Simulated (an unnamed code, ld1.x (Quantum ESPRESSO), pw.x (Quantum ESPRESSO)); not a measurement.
**N (Z = 7): does the TM potential hold in the solid?**

- Element: nitrogen (N)
- Generator: ld1.x (Quantum ESPRESSO) 7.5
- Type: norm-conserving Troullier–Martins (Kleinman–Bylander form)
- Functional: PBE
- Relativity: scalar-relativistic
- Frozen core: [He]
- Valence charge: 5
- Reference configuration: 2s2 2p3
- Partial waves: 2p (bound): rc 1.90 bohr; 3d channel at -0.05 Ry: rc 1.65 bohr; 2s (bound): rc 0.95 bohr
- Local potential: the s channel
- Core correction: a·sin(br)/r model core inside 0.95 bohr

Crystal test: diamond N in pw.x 7.5, no spin, 11³ k-points, Fermi–Dirac smearing 0.01 Ry, cutoffs 170/680 Ry. The reference is all-electron LAPW (unnamed code) with the same functional, mesh and smearing; V0 and B0 come from Birch–Murnaghan fits to the pressures at five volumes. Errors are pseudo minus all-electron; Δ is the rms difference of the E(V) curves that follow from these fits, minima aligned, over ±6 % about the mean V0. Mesh and smearing are coarse, so the numbers serve the comparison and aren't converged zero-temperature values; the lattice is a test structure that the element need not adopt. Spin polarisation is left out.

All-electron: a0 = 4.185 Å (V0 = 9.16 Å³/atom), B0 = 154.7 GPa.

How far does the potential miss the all-electron equation of state?

mean pressure error (GPa): +1.31; a0 (Å): 4.197; a0 error (%): +0.28; B0 error (%): -1.5; Δ (meV/atom): 2.6. The largest radius (1.90 bohr) exceeds half the bond length (1.72 bohr), so the spheres overlap, which is one possible source of error among others. Atomic configuration tests: 1 of 7 tests not solved or not reliable.

```json
{"V (Å³/atom)": "8.751", "P all-electron (GPa)": "7.68", "P pseudo (GPa)": "9.09"}
{"V (Å³/atom)": "8.982", "P all-electron (GPa)": "3.20", "P pseudo (GPa)": "4.56"}
{"V (Å³/atom)": "9.212", "P all-electron (GPa)": "-0.81", "P pseudo (GPa)": "0.49"}
{"V (Å³/atom)": "9.442", "P all-electron (GPa)": "-4.42", "P pseudo (GPa)": "-3.16"}
{"V (Å³/atom)": "9.673", "P all-electron (GPa)": "-7.65", "P pseudo (GPa)": "-6.44"}
```

At the middle volume, how do free energy and pressure move when the wave cutoff is lowered (ecutrho kept at four times it)?

| cutoff (Ry) | shift of F (meV/atom) | shift of P (GPa) |
| --- | --- | --- |
| 76 | +77.7 | -0.34 |
| 102 | +44.6 | -1.92 |
| 136 | +6.1 | -0.77 |

The run at the middle volume (56 k-points, 7 iterations) took about 37 s on one core of a shared host (Neoverse-V1, 32 threads, 247 GiB, load 11).
